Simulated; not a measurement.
# ZrO₂ under strain — electric field gradients

The cell is a measured structure from the Crystallography Open Database (COD), relaxed with PBE at fixed cell and then changed (z stretched by 1 %, ions relaxed).

```yaml
crystal:
  lattice:
    - [3.59610, 0.00000, 0.00000]
    - [0.00000, 3.59610, 0.00000]
    - [0.00000, 0.00000, 5.22877]
  atoms:
    - { symbol: Zr, position: [0.00000, 0.00000, 0.00000] }
    - { symbol: Zr, position: [0.50000, 0.50000, 0.50000] }
    - { symbol: O, position: [0.00000, 0.50000, 0.19785] }
    - { symbol: O, position: [0.00000, 0.50000, 0.69785] }
    - { symbol: O, position: [0.50000, 0.00000, 0.30215] }
    - { symbol: O, position: [0.50000, 0.00000, 0.80215] }
```

Atom numbers follow the list; atoms alike are taken as one site, whose name carries the number of the first.

All values are calculated (DFT, PBE, plane waves and PAW, scalar-relativistic, 420 eV cutoff, Γ-centred 8×8×6 k-points, Fermi–Dirac smearing 0.02 eV), not measured.

V_zz is the principal component of the electric field gradient with the largest magnitude, η = (V_xx − V_yy)/V_zz and C_Q = eQV_zz/h. Directions are in the Cartesian axes of the cell vectors above, for the atom listed; none is given where the gradient is under 0.02 or η is above 0.95.

Q: Which values are expected at the nuclei?

A: 

```csv
site,first atom,first shell,V_zz (10²¹ V/m²),η,"direction of V_zz (x, y, z)"
Zr,1,8 O at 2.07–2.39 Å,5.60,0.00,0.00 0.00 1.00
O,3,4 Zr at 2.07–2.39 Å,0.81,0.22,1.00 0.00 0.00
```

An axis of threefold or higher order runs through Zr, so V_zz lies along it and η is zero.

Without spin–orbit coupling (the program notes it for Zr) the gradients can shift by some per cent, and by up to a factor of two, as the program warns.

The run behind this (6 atoms in its input) took 13 s of wall time on one thread of Intel Xeon 6975P-C (Granite Rapids), with a peak memory of 0.51 GiB. Launch command: `dft run input.yaml --threads 1 --pin off --max-ram 3072MiB --backend cpu --events-out ev --progress --plain --runs-dir out`. The host was shared, and the program was a development build.
